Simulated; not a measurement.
The cell below belongs to a search over invented structures; it isn't taken from experiment.

Input and command of a plane-wave DFT calculation:

```yaml
crystal:
  lattice:
    - [2.0138433847, -5.2174421675, 0.0]
    - [2.0138433847, 5.2174421675, 0.0]
    - [0.0, 0.0, 5.0576315838]
  atoms:
    - { symbol: Co, position: [0.5514232817, 0.5514232817, 0.5] }
    - { symbol: Co, position: [0.4485767183, 0.4485767183, 0.0] }
    - { symbol: Si, position: [0.0205686761, 0.9794313239, 0.25] }
    - { symbol: Si, position: [0.9794313239, 0.0205686761, 0.75] }
    - { symbol: Si, position: [0.6902385604, 0.3097614396, 0.25] }
    - { symbol: Si, position: [0.6881517744, 0.3118482256, 0.75] }
    - { symbol: Si, position: [0.3118482256, 0.6881517744, 0.25] }
    - { symbol: Si, position: [0.3097614396, 0.6902385604, 0.75] }
basis:
  ecutwfc: 420
kpoints:
  mp_grid: { grid: [8, 8, 6] }
hamiltonian:
  xc: pbe
scf:
  occupations: { method: gaussian, width: 0.1 }
output:
  forces: true
  stress: true
  eigenvalues: true
relax:
  adjacent_minimum: "off"
  f_tol: 0.01
  max_steps: 30
  cell: { stress_tol: 0.1, fix: [volume] }
```

```bash
dft run input.yaml --threads 1 --pin off --max-ram 2560MiB --backend cpu --events-out ev --progress --plain --runs-dir out
```

Processor: AMD EPYC 7R43 64-Core Processor (Zen 3), 1 thread, on a host shared with other jobs.

Estimate time, memory and problem size.

About 3.5 min, peak memory 0.58 GiB. It solves 37 bands at 84 k points (after reduction by symmetry) with about 2111 plane waves, in 31 SCF iterations over 5 ionic steps.
